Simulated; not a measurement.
The calculation used DFT PBE, scalar-relativistic, plane waves, PAW. Settings: cutoff 420 eV, Γ-centred meshes spaced at most about 0.3 Å⁻¹, and about 0.25 Å⁻¹ or finer for metals (2π included), Gaussian smearing. No spin polarisation.

Each guess is relaxed in cell and atoms at zero pressure, on a coarse mesh first where it starts far from rest and then on a converged one. The steps can't lower the symmetry of the start, but it can rise. Energies are static (0 K, no zero-point motion).

Two unrelaxed guesses for La5N:

A.

```xyz
6
Lattice="6.2526 0.0000 0.0000 -3.1263 5.4150 0.0000 0.0000 0.0000 5.1977" Properties=species:S:1:pos:R:3 pbc="T T T"
La    0.0000    3.6100    0.0000
La    3.1264    1.8050    0.0000
La    3.1263    0.0000    2.5989
La    1.5632    2.7075    2.5989
La   -1.5632    2.7075    2.5989
N     0.0000    0.0000    0.0000
```

B.

```xyz
6
Lattice="0.0000 4.3300 4.3300 4.3300 0.0000 4.3300 4.3300 4.3300 0.0000" Properties=species:S:1:pos:R:3 pbc="T T T"
La    6.4949    6.4949    6.4949
La    5.4047    5.4047    3.2552
La    5.4047    3.2552    5.4047
La    3.2552    3.2552    3.2552
La    3.2552    5.4047    5.4047
N     0.0000    0.0000    0.0000
```

Problem. Do they relax into the same structure? If not, which is lower?

Solution. No. B ends lower, by 186 meV/atom. A: P6/mmm at 29.3 Å³/atom → P6/mmm at 33.6 Å³/atom; B: F-43m at 27.1 Å³/atom → F-43m at 32.1 Å³/atom. Counting La atoms around N (those within 1.25 times the shortest such distance or 1.15 times the sum of covalent radii, 1.27 where that leaves under three; a plus sign parts nearer from farther groups; the shortest distance is added where it exceeds 1.18 times the sum of covalent radii), the end of A has N 6+12 from 3.5 Å and the end of B has N 16 from 3.8 Å. End of A. Conventional cell: a = 6.102 Å, c = 6.247 Å. La on a site of symmetry -6m2 has 9 La at 3.52–3.59 Å and 3 N at 3.52 Å; La on a site of symmetry mmm is surrounded by 4 La at 3.05 Å and 4 La at 3.59 Å; N has 6 La at 3.52 Å and 12 La at 4.37 Å. End of B. Conventional cell: a = 9.170 Å. Around La on a site of symmetry -43m lie 12 La at 3.80 Å and 4 N at 3.97 Å; La on a site of symmetry 3m has 6 La at 3.21–3.27 Å, 3 La at 3.80 Å and 3 N at 3.80 Å; N has 16 La at 3.80–3.97 Å.

Ends held by symmetry can be saddle points. Neither end is the lowest form computed: that has space group P-3m1 (No. 164) and lies 1.50 eV/atom below the better end. Even the lowest of the cells shown lies +1.06 eV/atom against the elements. Some structure types and database cells were kept out of the candidates from the start, so a known form may be missing.
